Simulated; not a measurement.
# ZrMo2: relaxing cell and atoms

Aim: in ZrMo2, a borrowed structure type, volume estimated, relax cell and atoms, then read levels, charges and fields where it ends.

Method: DFT, PBE, no spin polarisation, plane waves, PAW.

### Step 1. The cell

The structure is cubic, space group Fd-3m (No. 227). Conventional cell: a = 7.365 Å, b = 7.365 Å, c = 7.365 Å, α = 90.00°, β = 90.00°, γ = 90.00°. Around Mo (site symmetry -3m) lie 6 Mo at 2.60 Å. Around Zr (site symmetry -43m) lie 12 Mo at 3.05 Å and 4 Zr at 3.19 Å.

Its coordinates follow in the input file.

It starts from an earlier solution of the starting cell (checkpoint.read).

### Step 2. The walk to rest

File input.yaml:

```yaml
crystal:
  lattice:
    - [0.0, 3.682423, 3.682423]
    - [3.682423, 0.0, 3.682423]
    - [3.682423, 3.682423, 0.0]
  atoms:
    - { symbol: Mo, position: [0.625, 0.625, 0.625] }
    - { symbol: Mo, position: [0.125, 0.625, 0.625] }
    - { symbol: Mo, position: [0.625, 0.625, 0.125] }
    - { symbol: Mo, position: [0.625, 0.125, 0.625] }
    - { symbol: Zr, position: [0.0, 0.0, 0.0] }
    - { symbol: Zr, position: [0.25, 0.25, 0.25] }
  symmetry: { tolerance: 0.0003 }
kpoints:
  mp_grid: { grid: [8, 8, 8], shift: [0, 0, 0] }
magnetization:
  spin_polarized: false
scf:
  occupations: { method: fermi_dirac }
  lower_state_search: "off"
hamiltonian:
  pseudopotentials: { kind: paw }
  xc: pbe
basis:
  ecutwfc: 420
  fft_grid_basis: typed
relax:
  max_steps: 40
  cell: { p_target: 0.0 }
output:
  forces: true
  stress: true
  eigenvalues: true
  bader: true
  populations: true
  elf: true
  write_potential: true
  volumetric_format: npy
  dos:
    e_range: [-12, 8]
    de: 0.05
    projected: { site_lists: { Mo: [Mo], Zr: [Zr] } }
  write_density: true
checkpoint:
  read: saved_state
```

The run is started by

```
> dft run input.yaml --threads 2 --pin off --max-ram 2560MiB --backend cpu --events-out ev --progress --plain --runs-dir out
```

Standard output, shortened:

```text
Warning: checkpoint.read: basis.xc_grid differs: saved 1, current 2 (points along each axis for each point of the dense box; where the key is left out runs that use forces, runs that use the stress, dielectric runs by a finite field, finite-displacement phonons, runs of [...]
Warning: RAYON_NUM_THREADS=2 ignored (pool sized by the plan → 2); use --threads N
[...]
Pseudopotentials: kind: paw
Pseudopotential: Mo, paw, valence charge 14, recommended cutoff 420 eV (normal), Mo.paw
Pseudopotential: Zr, paw, valence charge 12, recommended cutoff 420 eV (normal), Zr.paw
Functional definition: PBE
[...]
Crystal: 6 atoms, lattice volume = 99.869 Å³
Basis set: ecut = 420 eV, 1917 PW (Γ), exchange–correlation on 72×72×72 points (8 copies of the dense FFT grid, shifted against one another)
Bands: 48, of which v1, the nominal top of the filled ones, is band 40 counted from 1 (39 counted from 0)
Symmetry: 48 space group operations
Space group: Fd-3m (ITA 227), of the structure as read, at distance tolerance 1.4e-3 Å
k-points: 29 of 512
[...]
SCF iter   1: F=—  HF=-28191.979948 eV  |F-HF|=—  |Δ(HF+E_count)|=         —  Δρ=3.14e-3  dr2=2.41e-2  ethr=3.06e-5  ⟨swp⟩=1.9  Hψ=6359  notcnv=0
[...]
relax step   1: F+E_penalty+E_count = -28191.97428371 eV  Δ(F+E_penalty+E_count) = +0.000e0 eV  max|allowed force component| = 7.324e-18 eV/Å  Δτ_max = 0.0000 Å  P = +22.513 GPa  Ω = 99.869 Å³  (6 SCF iters, dr2 threshold 1.00e-7 eV, accepted)
[...]
relax step   2: F+E_penalty+E_count = -28192.52223376 eV  Δ(F+E_penalty+E_count) = -5.480e-1 eV  max|allowed force component| = 4.944e-17 eV/Å  Δτ_max = 0.0000 Å  P = -7.464 GPa  Ω = 115.035 Å³  energy of the carried Pulay correction = -3.982e-3 eV  (6 SCF iters, dr2 threshold 6.00e-7 eV, accepted)
[...]
relax step   3: F+E_penalty+E_count = -28192.63802417 eV  Δ(F+E_penalty+E_count) = -1.158e-1 eV  max|allowed force component| = 8.589e-18 eV/Å  Δτ_max = 0.0000 Å  P = -1.111 GPa  Ω = 110.845 Å³  energy of the carried Pulay correction = -2.939e-3 eV  (6 SCF iters, dr2 threshold 6.00e-7 eV, accepted)
[...]
SCF iter   4: F=-28192.640479 eV  HF=-28192.640479 eV  |F-HF|=1.22e-8  |Δ(HF+E_count)|=   4.17e-7  Δρ=7.93e-6  dr2=3.19e-8  ethr=5.81e-9  ⟨swp⟩=2.0  Hψ=1834  notcnv=0
```

### Step 3. The log goes on

Output, continued:

```text
iter 5 did not close the SCF: its close was put off for the readings that it lacked (scf_convergence_deferred on its scf_iter line)
SCF iter   5: F=-28192.640479 eV  HF=-28192.640479 eV  |F-HF|=4.42e-9  |Δ(HF+E_count)|=   2.34e-8  Δρ=1.80e-6  dr2=6.43e-9  ethr=3.99e-11  ⟨swp⟩=2.0  Hψ=2472  notcnv=0
SCF iter   6: F=-28192.640479 eV  HF=-28192.640479 eV  |F-HF|=3.64e-12  |Δ(HF+E_count)|=  1.49e-10  Δρ=3.19e-7  dr2=8.26e-11  ethr=8.04e-12  ⟨swp⟩=5.1  Hψ=7033  notcnv=0
SCF 4 converged in 6 iterations: F = -28192.640479 eV  dr2 = 8.26e-11
relax step   4: F+E_penalty+E_count = -28192.64047924 eV  Δ(F+E_penalty+E_count) = -2.455e-3 eV  max|allowed force component| = 3.431e-17 eV/Å  Δτ_max = 0.0000 Å  P = -0.026 GPa  Ω = 110.202 Å³  energy of the carried Pulay correction = -2.775e-3 eV  (6 SCF iters, dr2 threshold 6.00e-7 eV, accepted)
Initial wavefunctions: pseudopotential atomic-orbital guess (no wavefunctions were taken with the density)
iter 1 solved again at ethr=1.18e-7 eV; its pass at ethr=3.10e-3 eV (dr2=9.45e-5 eV) is discarded
SCF iter   1: F=—  HF=-28192.642910 eV  |F-HF|=—  |Δ(HF+E_count)|=         —  Δρ=2.10e-4  dr2=5.26e-6  ethr=1.18e-7  ⟨swp⟩=3.2  Hψ=7987  notcnv=0
preconditioner: auto → Kerker (q_TF=auto, 2.586 Å⁻¹)  [metal: Δε(μ)=0.085 eV  Ē_g=3.598 eV  σ=0.100 eV  W_gap=0.21  n_scr=26 (ndim 8)  ℏωp=20.0 eV  f_vac=0.000  D(μ)=3.07/eV (n_scr^D=14)]
SCF iter   2: F=—  HF=-28192.642940 eV  |F-HF|=—  |Δ(HF+E_count)|=   2.97e-5  Δρ=1.10e-4  dr2=1.40e-6  ethr=6.58e-9  ⟨swp⟩=1.9  Hψ=1983  notcnv=0
SCF iter   3: F=—  HF=-28192.642949 eV  |F-HF|=—  |Δ(HF+E_count)|=   8.72e-6  Δρ=3.98e-6  dr2=5.79e-9  ethr=1.75e-9  ⟨swp⟩=2.8  Hψ=2550  notcnv=0
SCF iter   4: F=—  HF=-28192.642949 eV  |F-HF|=—  |Δ(HF+E_count)|=   3.35e-9  Δρ=8.62e-7  dr2=3.10e-10  ethr=7.23e-12  ⟨swp⟩=2.1  Hψ=1606  notcnv=0
iter 5 did not close the SCF: its close was put off for the readings that it lacked (scf_convergence_deferred on its scf_iter line)
SCF iter   5: F=-28192.642949 eV  HF=-28192.642949 eV  |F-HF|=7.28e-12  |Δ(HF+E_count)|=  7.64e-11  Δρ=1.30e-7  dr2=1.46e-11  ethr=1.00e-12  ⟨swp⟩=1.0  Hψ=1392  notcnv=0
SCF iter   6: F=-28192.642949 eV  HF=-28192.642949 eV  |F-HF|=3.64e-12  |Δ(HF+E_count)|=  3.64e-12  Δρ=1.65e-8  dr2=2.28e-13  ethr=1.00e-12  ⟨swp⟩=4.1  Hψ=5787  notcnv=0
SCF 5 converged in 6 iterations: F = -28192.642949 eV  dr2 = 2.28e-13
relax step   5: F+E_penalty+E_count = -28192.64294880 eV  Δ(F+E_penalty+E_count) = -2.470e-3 eV  max|allowed force component| = 3.836e-17 eV/Å  Δτ_max = 0.0000 Å  P = -0.032 GPa  Ω = 110.202 Å³  stress off target by 3.20e-2 GPa  SCF on the basis re-selected at this cell (its energy is not comparable with the rows above)  (6 SCF iters)
basis re-selected at this cell: Δ(F+E_penalty+E_count) = -2.470e-3 eV, ΔP = -0.006 GPa vs the last step (what re-selecting the basis moved, of the pressure what is left beyond the Pulay correction that the steps carried, after the strain that the cell walked since its last selection, with what the two solves' SCF thresholds leave and, on support functions, any second-order correction that the steps lacked; it is no measure of the basis error at this ecutwfc). This SCF's stress stands 3.20e-2 GPa from its target on what of the cell is left free (relax.cell.stress_tol is 5.00e-2 GPa) and its largest allowed force component is 3.84e-17 eV/Å (relax.f_tol is 1.00e-2 eV/Å): within both
SCF converged after 6 iterations
Free energy (F): -28192.642949 eV
Harris-Foulkes:  -28192.642949 eV  (|F-HF|=3.64e-12)
Internal energy: -28192.533599 eV  (E = F + TS)
E sigma→0 (E₀):  -28192.588274 eV
Entropy (-TS):   -0.109350 eV (-18.225 meV/atom)
Fermi energy:    17.457640 eV
--- Per-component energies (eV) ---
  E_band       = -502.230681
  E_kinetic    = 2427.074260
  E_local      = -4965.504456  (includes V_loc(G=0)·N_el)
  E_nonlocal   = 730.811031
  E_hartree    = 1669.544658
  E_xc         = -1056.703836
  E_vxc        = -1297.042544  (∫ρ·V_xc dr)
  E_paw        = -18712.918011  (= ΣΔE_a)
  E_vpaw       = -736.658504  (= ΣTr[D̂ρ^β])
  E_aug_tail   = 0.000221  (compensation charges beyond the density's cutoff)
  E_ewald      = -8284.837465
  E_smearing   = -0.109350  (= −TS)
  E_closure    = -0.000000  (closes the sum)
  Σ components = -28192.642949   (vs F -28192.642949, Δ=0.00e0)
--- Forces (eV/Å), atoms counted from 1 ---
  atom   1  Mo     0.00000000    -0.00000000     0.00000000
  atom   2  Mo     0.00000000    -0.00000000    -0.00000000
  atom   3  Mo     0.00000000     0.00000000     0.00000000
  atom   4  Mo     0.00000000     0.00000000    -0.00000000
  atom   5  Zr     0.00000000     0.00000000     0.00000000
  atom   6  Zr    -0.00000000    -0.00000000    -0.00000000
  max |Σ_I F_I| component: 5.78e-18 eV/Å
--- Stress (GPa, compression-positive) ---
       -0.032020      -0.000000       0.000000
       -0.000000      -0.032020       0.000000
        0.000000      -0.000000      -0.032020
  P = ⅓ Tr σ = -0.0320 GPa (-0.320 kbar)
--- Band table (eV; the first three rows and the last of 29) ---
  k-point 0: bands = ["-43.2894", "-43.0232", "-43.0232", "-43.0232", "-31.0652", "-30.9993", "-18.4034", "-17.6313", "-17.6313", "-17.6313", "-17.3845", "-17.3845", "-16.7936", "-16.7936", "-16.7936", "-16.6329", "-16.6329", "-16.6329", "-9.1744", "-9.1744", "-9.1744", "-8.9522", "-8.9522", "-8.9522", "11.1947", "12.2852", "13.6207", "13.6207", "13.6207", "14.7754", "14.7754", "14.7754", "15.0525", "15.0525", "16.9043", "16.9043", "17.7937", "17.7937", "17.7937", "18.2353", "18.2353", "18.2353", "18.7536", "18.7536", "19.2156", "19.2156", "19.2156", "20.6988"]
  k-point 1: bands = ["-43.2820", "-43.0309", "-43.0232", "-43.0232", "-31.0634", "-31.0012", "-18.3647", "-17.6202", "-17.6132", "-17.6132", "-17.3758", "-17.3758", "-16.8161", "-16.8161", "-16.7936", "-16.6904", "-16.6404", "-16.6404", "-9.1753", "-9.1753", "-9.1691", "-8.9594", "-8.9504", "-8.9504", "11.3699", "12.4182", "13.6827", "13.7131", "13.7131", "14.6360", "14.8130", "14.8130", "15.1207", "15.1207", "16.8951", "16.8951", "17.4969", "17.6025", "17.6025", "18.2469", "18.2708", "18.2708", "18.7291", "18.7291", "19.1831", "19.2870", "19.2870", "19.8575"]
  k-point 2: bands = ["-43.2621", "-43.0518", "-43.0233", "-43.0233", "-31.0587", "-31.0063", "-18.2648", "-17.5790", "-17.5714", "-17.5714", "-17.3411", "-17.3411", "-16.8876", "-16.8876", "-16.8498", "-16.7935", "-16.6530", "-16.6530", "-9.1774", "-9.1774", "-9.1620", "-8.9710", "-8.9463", "-8.9463", "11.8501", "12.7592", "13.8172", "13.9486", "13.9486", "14.3917", "14.9297", "14.9297", "15.3318", "15.3318", "16.7919", "16.7919", "16.8065", "17.2052", "17.2052", "18.1765", "18.3264", "18.3264", "18.6522", "18.6522", "18.9658", "19.1067", "19.4461", "19.4461"]
  k-point 28: bands = ["-43.1579", "-43.1579", "-43.0235", "-43.0235", "-31.0330", "-31.0330", "-17.7662", "-17.7662", "-17.4056", "-17.4056", "-17.1942", "-17.1942", "-17.1739", "-17.1739", "-16.9214", "-16.9214", "-16.7751", "-16.7751", "-9.2067", "-9.2067", "-9.0617", "-9.0617", "-8.9215", "-8.9215", "13.9654", "13.9654", "14.0739", "14.0739", "14.8520", "14.8520", "15.0928", "15.0928", "15.5755", "15.5755", "15.7780", "15.7780", "16.5399", "16.5399", "16.6738", "16.6738", "17.2125", "17.2125", "18.1236", "18.1236", "19.6793", "19.6793", "19.7754", "19.7754"]
--- Relaxed structure (4 steps of the walk, 4 accepted, 1 SCFs on fresh bases) ---
  F+E_penalty+E_count = -28192.64294880 eV   max|allowed force component| = 3.836e-17 eV/Å   (the final SCF, on the basis selected at the relaxed cell)
  cell:  # Å, volume = 110.2021 Å³
    - [5.859677886092765e-34, 3.8052795566171462, 3.8052795566171462]
    - [3.8052795566171462, 1.3375351103722563e-34, 3.8052795566171462]
    - [3.8052795566171462, 3.8052795566171462, -1.7196880611022617e-34]
  atoms:
    - { symbol: Mo, position: [0.625, 0.625, 0.625] }
    - { symbol: Mo, position: [0.125, 0.625, 0.625] }
    - { symbol: Mo, position: [0.625, 0.625, 0.125] }
    - { symbol: Mo, position: [0.625, 0.125, 0.625] }
    - { symbol: Zr, position: [-1.3290803459815198e-35, 1.5004647458476253e-35, 1.725193958917087e-36] }
    - { symbol: Zr, position: [0.25, 0.25, 0.25] }
--- Löwdin populations: 6 sites ---
  site symbol       q [e]
     0     Mo     14.0675
     1     Mo     14.0675
     2     Mo     14.0675
     3     Mo     14.0675
     4     Zr     11.6481
     5     Zr     11.6481
  spilling = 0.005423 (of n_electrons = 80.000000)
--- Bader charges: 6 sites ---
  site symbol  charge [e]  shift [e]
     0     Mo     -0.6387     0.0000
     1     Mo     -0.6387     0.0000
     2     Mo     -0.6387     0.0000
     3     Mo     -0.6387     0.0000
     4     Zr      1.2774     0.0000
     5     Zr      1.2774     0.0000
  estimated error of the sums over rays = 4.0e-4 e
```

Run time: 47 s. Hardware: 2 threads of Intel Xeon Platinum 8375C at 2.90GHz (Ice Lake), shared host; peak memory 0.56 GiB.

The steps of the relaxation:

| step | energy from step 1 (eV/cell) | largest force component (eV/Å) | pressure (GPa) | volume (Å³) |
| --- | --- | --- | --- | --- |
| 1 | 0.0000 | 0.0000 | 22.51 | 99.87 |
| 2 | -0.5480 | 0.0000 | -7.46 | 115.04 |
| 3 | -0.6637 | 0.0000 | -1.11 | 110.85 |
| 4 | -0.6662 | 0.0000 | -0.03 | 110.20 |
| 5 | -0.6687 | 0.0000 | -0.03 | 110.20 |

Step 1 is the start. Step 5 repeats the geometry before on a plane-wave basis chosen anew for that cell, so the energy can jump there without any move; the table keeps such jumps.

| input's cell | before | after | change |
| --- | --- | --- | --- |
| a (Å) | 5.208 | 5.381 | +3.3 % |
| b (Å) | 5.208 | 5.381 | +3.3 % |
| c (Å) | 5.208 | 5.381 | +3.3 % |
| volume (Å³/atom) | 16.64 | 18.37 | +10.3 % |

### Step 4. Density of states

States per cell by energy window, from dos.tsv and pdos.tsv (tetrahedra; eV from the Fermi level):

| from | to | total | Mo s | Mo d | Zr d |
| --- | --- | --- | --- | --- | --- |
| -4.5 | -4.0 | 1.18 | 0.33 | 0.62 | 0.06 |
| -4.0 | -3.5 | 3.16 | 0.42 | 1.92 | 0.37 |
| -3.5 | -3.0 | 3.66 | 0.35 | 2.42 | 0.60 |
| -3.0 | -2.5 | 2.62 | 0.17 | 1.98 | 0.37 |
| -2.5 | -2.0 | 4.83 | 0.14 | 3.95 | 0.59 |
| -2.0 | -1.5 | 3.99 | 0.20 | 2.94 | 0.68 |
| -1.5 | -1.0 | 4.54 | 0.27 | 2.89 | 1.13 |
| -1.0 | -0.5 | 4.75 | 0.31 | 2.69 | 1.43 |
| -0.5 | 0.0 | 1.95 | 0.16 | 1.06 | 0.58 |
| 0.0 | 0.5 | 1.92 | 0.13 | 1.16 | 0.52 |
| 0.5 | 1.0 | 3.61 | 0.09 | 2.23 | 1.14 |
| 1.0 | 1.5 | 2.99 | 0.09 | 1.54 | 1.21 |

The bands computed are complete only to about 1.7 eV above the Fermi level.

### Step 5. How the electrons are shared

Gathered by element (positive charge: electrons given up): Löwdin charges also hold the electrons that the projection spills.

| element | atoms | Bader charge (e) | Bader volume (Å³) | Löwdin charge (e) |
| --- | --- | --- | --- | --- |
| Mo | 4 | -0.64 | 19.7 | -0.07 |
| Zr | 2 | +1.28 | 15.6 | +0.35 |

Löwdin charges rest on a small set of atomic orbitals that misses 0.5 % of the electrons, so they need not add up to the cell's charge and can differ from Bader's even in sign.

### Step 6. Real-space fields

Maps in the plane spanned by a and c at height 0.625 along b (axes of the input's cell), one cell: a runs left to right (16 points from zero), c bottom to top (16 points), 60° apart. Near the nuclei they are pseudo-fields.

Valence density. Ten steps from '0' (0.14 e/Å³) to '9' (6.39 e/Å³), finer at the low end (step k begins (100^(k/10) - 1)/99 of the way up):
```
2110011223466432
3221112233333333
6542222456433334
8985323589863336
8999633699986336
8999843489998434
6999863368999633
3589863336898532
2245643333465422
1122333333333221
0011223466432211
0000123688863210
0000012599995210
0000012489998421
0000001259999521
1000001236888632
```

ELF. Values, 16 rows by 16 columns:
```
0.42 0.44 0.48 0.51 0.51 0.48 0.44 0.42 0.37 0.27 0.28 0.38 0.37 0.28 0.27 0.38
0.25 0.22 0.28 0.44 0.54 0.44 0.28 0.22 0.25 0.27 0.27 0.25 0.24 0.25 0.27 0.27
0.44 0.41 0.24 0.22 0.42 0.42 0.22 0.24 0.41 0.44 0.28 0.25 0.39 0.39 0.25 0.28
0.70 0.75 0.69 0.41 0.25 0.37 0.25 0.41 0.69 0.75 0.70 0.37 0.24 0.39 0.24 0.37
0.72 0.64 0.64 0.75 0.44 0.27 0.27 0.44 0.75 0.64 0.64 0.72 0.37 0.25 0.25 0.38
0.70 0.64 0.26 0.64 0.70 0.28 0.27 0.28 0.70 0.64 0.26 0.64 0.70 0.28 0.27 0.28
0.44 0.75 0.64 0.64 0.72 0.38 0.25 0.25 0.37 0.72 0.64 0.64 0.75 0.44 0.27 0.27
0.25 0.41 0.69 0.75 0.70 0.37 0.24 0.39 0.24 0.37 0.70 0.75 0.69 0.41 0.25 0.37
0.42 0.22 0.24 0.41 0.44 0.28 0.25 0.39 0.39 0.25 0.28 0.44 0.41 0.24 0.22 0.42
0.54 0.44 0.28 0.22 0.25 0.27 0.27 0.25 0.24 0.25 0.27 0.27 0.25 0.22 0.28 0.44
0.51 0.51 0.48 0.44 0.42 0.38 0.27 0.28 0.37 0.38 0.28 0.27 0.37 0.42 0.44 0.48
0.40 0.35 0.40 0.51 0.54 0.42 0.25 0.44 0.70 0.72 0.70 0.44 0.25 0.42 0.54 0.51
0.35 0.22 0.22 0.35 0.51 0.44 0.22 0.41 0.75 0.64 0.64 0.75 0.41 0.22 0.44 0.51
0.40 0.22 0.16 0.22 0.40 0.48 0.28 0.24 0.69 0.64 0.26 0.64 0.69 0.24 0.28 0.48
0.51 0.35 0.22 0.22 0.35 0.51 0.44 0.22 0.41 0.75 0.64 0.64 0.75 0.41 0.22 0.44
0.54 0.51 0.40 0.35 0.40 0.51 0.54 0.42 0.25 0.44 0.70 0.72 0.70 0.44 0.25 0.42
```

Atoms within 0.2 Å of the plane, in fractions of a and c: Mo at (0.62, 0.62), Mo at (0.12, 0.62), Mo at (0.62, 0.12).

Scans along the contacts give these minima of the density:

| contact | length (Å) | minimum at (fraction) | density (e/Å³) | ELF |
| --- | --- | --- | --- | --- |
| Mo1–Mo2 | 2.691 | 0.50 | 0.394 | 0.27 |

### Step 7. Outcome

| quantity | value |
| --- | --- |
| moves | 3 |
| energy gained | 111.0 meV/atom |
| largest move | 0.00 Å |
| space group (0.01 Å), before / after | Fd-3m / Fd-3m |
| cell | a = 5.381 Å, b = 5.381 Å, c = 5.381 Å, α = 60.00°, β = 60.00°, γ = 60.00° |
| volume | 18.37 Å³/atom (+10.3 %) |
| pressure at the end | -0.03 GPa |
| formation energy (elements from separate runs) | -0.14 eV/atom |
| character | metal |
| density of states, mean within 0.25 eV of the Fermi level | 3.7 per eV per cell |
| Bader charges | Mo -0.64, Zr +1.28 e |

In words: The volume grew by 10.3 %, and the atoms end where they began within the cell; the energy fell by 111.0 meV per atom. The run held to 48 symmetry operations, so a lower structure without them is not ruled out. The cell is metallic; within 0.25 eV of the Fermi level the density of states averages 3.7 per eV per cell, mostly Mo d (59 %) and Zr d (27 %). Set against separate runs on the elements (Mo bcc, Zr hcp), it forms at -0.14 eV per atom, so it holds against falling apart into elements. Zr loses most charge (+1.28 e on average) and Mo gains most (-0.64 e).
